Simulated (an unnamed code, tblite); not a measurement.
# ZnF$_{2}$ with GFN2-xTB from a Python script

These are simulated results from tblite 0.8.0, not measurements. The cell was built from a prototype and was relaxed with r2SCAN in plane waves (unnamed code). Not every such cell is a known phase. All runs are without spin polarisation.

It is cubic, Fm-3m (No. 225); a = 4.985 Å in the conventional setting, 10.33 Å³ an atom. Around Zn lie 8 F at 2.16 Å; around F lie 4 Zn at 2.16 Å.

tblite solves periodic systems at the zone centre alone, so the script builds a cluster of 2×2×2 conventional cells (96 atoms), which folds in a coarse mesh of k points.

The script, run.py:

```python
import json
from ase import Atoms
from ase.build import make_supercell
from ase.units import Bohr, GPa, Hartree
from tblite.interface import Calculator

atoms = Atoms(['Zn', 'F', 'F'],
              cell=[[0.0, 2.49265353, 2.49265353], [2.49265353, 0.0, 2.49265353], [2.49265353, 2.49265353, 0.0]],
              scaled_positions=[[0.0, 0.0, 0.0], [0.25, 0.25, 0.25], [0.75, 0.75, 0.75]],
              pbc=True)
cluster = make_supercell(atoms, [[-2, 2, 2], [2, -2, 2], [2, 2, -2]])
calc = Calculator('GFN2-xTB', cluster.numbers, cluster.positions / Bohr, lattice=cluster.cell[:] / Bohr, periodic=cluster.pbc)
calc.set('temperature', 0.02 / Hartree)
calc.set('max-iter', 150)
res = calc.singlepoint()
levels = res.get('orbital-energies') * Hartree
nv = round(res.get('orbital-occupations').sum() / 2)
cells = len(cluster) // len(atoms)
out = {'energy_per_cell': res.get('energy') * Hartree / cells, 'homo': levels[nv - 1], 'lumo': levels[nv],
       'stress': (-res.get('virial') * Hartree / cluster.get_volume() / GPa).tolist(), 'charges': res.get('charges')[:len(atoms)].tolist(), 'electrons': 2 * nv / cells}
json.dump(out, open('results.json', 'w'))
for key, value in out.items():
    print(key, value)
```

Command: `python run.py`.

What it printed:

```
------------------------------------------------------------
  cycle        total energy    energy error   density error
------------------------------------------------------------
      1     -308.8099729531  -3.0893372E+02   3.9048003E-01
      2     -324.8818115398  -1.6071839E+01   1.3211580E-01
      3     -325.1311633579  -2.4935182E-01   4.6673311E-02
      4     -324.6898819291   4.4128143E-01   6.0020229E-02
      5     -324.8266831678  -1.3680124E-01   5.1232517E-02
      6     -325.3653541887  -5.3867102E-01   4.7587544E-03
      7     -325.3630728278   2.2813609E-03   5.5486135E-03
      8     -325.3690537999  -5.9809721E-03   1.0290916E-03
      9     -325.3692752454  -2.2144546E-04   1.4150647E-04
     10     -325.3692794601  -4.2147772E-06   9.1592929E-06
     11     -325.3692794710  -1.0863062E-08   5.5297554E-06
------------------------------------------------------------

energy_per_cell -276.679658254869
homo -14.434067667543005
lumo -8.596858299078534
stress [[-0.45948057137945614, -1.5414919200505538e-07, -1.5414920945556924e-07], [-1.5414919215270418e-07, -0.459480571379293, -1.5414924292299453e-07], [-1.541492093115879e-07, -1.5414924280482666e-07, -0.4594805713793654]]
charges [0.40208086297836076, -0.20104042753281903, -0.20104026936882158]
electrons 16.0
```

The cycle table is in hartree for the whole cluster, and the lines after it are in eV (the energy for one cell). The printed stress is in GPa and positive in compression, and the pressure is its mean diagonal.

GFN2-xTB gives a gap of 5.84 eV. On the same cell, plane-wave PBE (unnamed code, 8×8×8 k points and the special points) gives a gap of 3.56 eV and r2SCAN a gap of 4.30 eV; on shared hosts these took about 1.4 and 3.9 core-seconds on the 3-atom cell. Semilocal gaps usually lie below measured ones. xTB was fitted to molecules, so gaps, charges and pressures of solids can be far off, and the gap also depends on the size of the cluster.

The same script was run on cells scaled at fixed shape and fractional coordinates:

| volume (Å³/atom) | energy (meV/atom) | pressure (GPa, positive in compression) | gap (eV) |
| --- | --- | --- | --- |
| 9.09 | 35.3 | 10.41 | 7.82 |
| 9.71 | 7.2 | 4.31 | 6.74 |
| 10.33 | 0.0 | -0.46 | 5.84 |
| 10.94 | 9.3 | -4.21 | 5.07 |
| 11.56 | 31.6 | -7.22 | 4.43 |

A Birch-Murnaghan fit puts the minimum at 10.26 Å³/atom, 0.6 % below the given cell, with a bulk modulus of 72 GPa at fixed shape.

xTB was fitted mostly to molecules, and a small cluster samples few k points, so gaps, pressures and kinks along a curve can be far from a solid's.
